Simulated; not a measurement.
Competing defect configurations in cubic perovskite LaGaO3, charge 0

Calculated with an electronic-structure code (density functional theory, PAW, plane waves); no spin–orbit coupling unless a column names it. Supercell La9Ga8O24, charge 0, a = 7.729 Å, b = 7.729 Å, c = 7.729 Å, α = 90.00°, β = 90.00°, γ = 90.00°, the single k point (¼, ¼, ¼). All starts hold the same atoms, so total energies compare directly. Each was relaxed with PBEsol in a fixed cell; other functionals are single points on PBEsol atoms.

Starts (places in fractions of the cell):
- start 1: La started on a Ga site and Ga started in the widest void, 2.73 Å apart at the start at (0.250, 0.250, 0.250; 0.000, 0.250, 0.000)
- start 2: La started on an O site and O started in the widest void, 1.93 Å apart at the start at (0.250, 0.250, 0.500; 0.000, 0.250, 0.500)

Problem. Which start is likely to end lowest, and by about how much?

Solution. PBEsol: start 1, by 2.49 eV over the next; r²SCAN: start 1, by 2.57 eV over the next.

```
  start  PBEsol energy above the lowest (eV)  r²SCAN energy above the lowest (eV)  moment (μB, PBEsol)     nearest atoms at the end (Å)
start 1                                 0.00                                 0.00                  1.0   O 2.18, O 2.23, O 2.25, O 2.26
start 2                                 2.49                                 2.57                  1.0  O 2.22, O 2.26, O 2.42, Ga 2.52
```

The functionals agree on the lowest. By r²SCAN the Boltzmann weight of the second against the lowest is about 1e-13 at 1000 K, before site counts and vibrations. In start 2 an atom moved over 1.2 Å, so the end is another structure than the start's name says.

Nearest atoms count from the first placed atom, else from the first vacant site. Each end is a point of small forces, not tested as a minimum, and a lower structure may exist that no start reached. The ideal cubic host may itself distort, and open points of one kind can be equal by symmetry.

Run times: 4 timed runs behind this (inputs of 41 atoms) needed 7.7 to 36 s of wall time each, on one NVIDIA GB300 GPU, with 8 threads of Arm Neoverse V2. Of these: r2SCAN single point (2 runs), 7.7 s each; PBEsol relaxation, 36 s. Launch command: `dft run in.yaml --threads 8 --pin off --max-ram 118750MiB --runs-dir r --events-out ev --progress --plain --backend cuda --devices 0,`. The times give a sense of scale, and aren't a controlled comparison. The machines were shared, and the program was a development build.
